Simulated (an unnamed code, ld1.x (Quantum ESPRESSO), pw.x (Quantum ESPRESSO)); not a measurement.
# From atom to crystal: PAW potential for scandium (Sc)

* Element: Sc
* Generator: ld1.x (Quantum ESPRESSO) 7.5
* Type: PAW
* Functional: PBEsol
* Relativity: scalar-relativistic
* Frozen core: [Ne] 3s2
* Valence charge: 9
* Reference configuration: 3p6 3d1 4s2 4p0
* Partial waves: 4s (bound): rcut 2.70, rcutus 3.15 bohr; 4s channel at 3.35 Ry: rcut 2.70, rcutus 3.15 bohr; 3p (bound): rcut 1.60, rcutus 2.05 bohr; 4p (bound, empty): rcut 1.60, rcutus 2.05 bohr; 3d (bound): rcut 2.60, rcutus 3.25 bohr; 3d channel at 0.2 Ry: rcut 2.60, rcutus 3.25 bohr
* Local potential: all-electron potential smoothed inside 2.15 bohr (lloc = -2)
* Core correction: a·sin(br)/r model core inside 1.35 bohr
* Augmentation charge: BESSEL, radius 1.70 bohr

Crystal test: fcc Sc in pw.x 7.5, no spin, 12³ k-points, Fermi–Dirac smearing 0.01 Ry, cutoffs 45/360 Ry. The reference is all-electron LAPW (unnamed code) with the same functional, mesh and smearing; V0 and B0 come from Birch–Murnaghan fits to the pressures at five volumes. Errors are pseudo minus all-electron; Δ is the rms difference of the E(V) curves that follow from these fits, minima aligned, over ±6 % about the mean V0. Mesh and smearing are coarse, so the numbers serve the comparison and aren't converged zero-temperature values; the lattice is a test structure that the element need not adopt.

```json
{"V (Å³/atom)": "22.593", "P all-electron (GPa)": "2.97", "P pseudo (GPa)": "1.78"}
{"V (Å³/atom)": "23.187", "P all-electron (GPa)": "1.42", "P pseudo (GPa)": "0.33"}
{"V (Å³/atom)": "23.782", "P all-electron (GPa)": "0.02", "P pseudo (GPa)": "-0.97"}
{"V (Å³/atom)": "24.377", "P all-electron (GPa)": "-1.24", "P pseudo (GPa)": "-2.15"}
{"V (Å³/atom)": "24.971", "P all-electron (GPa)": "-2.38", "P pseudo (GPa)": "-3.21"}
```

All-electron: a0 = 4.566 Å (V0 = 23.79 Å³/atom), B0 = 53.1 GPa.

Pseudopotential: mean pressure error (GPa): -1.01; a0 (Å): 4.536; a0 error (%): -0.65; B0 error (%): -1.0; Δ (meV/atom): 5.3. The largest radius (3.25 bohr) exceeds half the bond length (3.05 bohr), so the spheres overlap, which is one possible source of error among others. This is a poor potential for the solid. Atomic configuration tests: test run stopped at test 6 of 7 (negative rho), 1 before it not solved.

At the middle volume, how do free energy and pressure move when the wave cutoff is lowered (ecutrho held at 360 Ry)?

```json
{"cutoff (Ry)": "20", "shift of F (meV/atom)": "+560.4", "shift of P (GPa)": "-1.41"}
{"cutoff (Ry)": "27", "shift of F (meV/atom)": "+135.7", "shift of P (GPa)": "-3.76"}
{"cutoff (Ry)": "36", "shift of F (meV/atom)": "+6.9", "shift of P (GPa)": "+0.20"}
```

The run at the middle volume (72 k-points, 16 iterations) took about 33 s on one core of a shared host (Neoverse-V1, 32 threads, 247 GiB, load 26).
